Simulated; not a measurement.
# WO2 under strain — coordination and ¹⁷O quadrupole coupling

Cell: a measured structure from the Crystallography Open Database (COD), relaxed with PBE at fixed cell and then changed (z stretched by 1 %, ions relaxed).

```
CELL_PARAMETERS angstrom
5.57690 0.00000 0.00000
0.00000 4.89860 0.00000
-2.89005 0.00000 4.92037
ATOMIC_POSITIONS crystal
W 0.23030 0.99363 0.01374
W 0.76970 0.49363 0.48626
W 0.76970 0.00637 0.98626
W 0.23030 0.50637 0.51374
O 0.11301 0.22065 0.23390
O 0.88699 0.72065 0.26610
O 0.88699 0.77935 0.76610
O 0.11301 0.27935 0.73390
O 0.39112 0.69984 0.29801
O 0.60888 0.19984 0.20199
O 0.60888 0.30016 0.70199
O 0.39112 0.80016 0.79801
```

Sites (sets of like atoms) are named by element and the number of their first atom in this list.

The numbers come from a DFT calculation (PBE, plane waves and PAW, scalar-relativistic, collinear spin, 420 eV cutoff, Γ-centred 8×8×8 k-points, Fermi–Dirac smearing 0.05 eV). Start moments as typed (μB): 2 on each W, none on the rest.

Q(¹⁷O) = -25.58 mb.

**Question.** Order the O environments from the weakest to the strongest quadrupole coupling.
A. O9: 3 W at 2.01–2.08 Å; also 1 W at 3.34 Å
B. O5: 3 W at 1.97–2.02 Å; also 1 W at 3.21 Å

**Answer.** A (1.81 MHz, η = 0.78), B (2.16 MHz, η = 0.56).

With no gap above 0.1 eV, as in a metal, the gradients converge slowly in k; expect changes of a tenth or more on a denser mesh. Without spin–orbit coupling the gradients at and beside W can be off by some per cent, at some sites by more. The start moments die out, and the run ends without spin.

The run behind this (12 atoms in its input) took 2.1 min on 4 threads of Arm Neoverse V2, with a peak memory of 2.6 GiB. The command was `dft run input.yaml --threads 4 --pin off --max-ram 8192MiB --backend cpu --events-out ev --progress --plain --runs-dir out`. The host was shared, so the time is rough. The program was a development build.
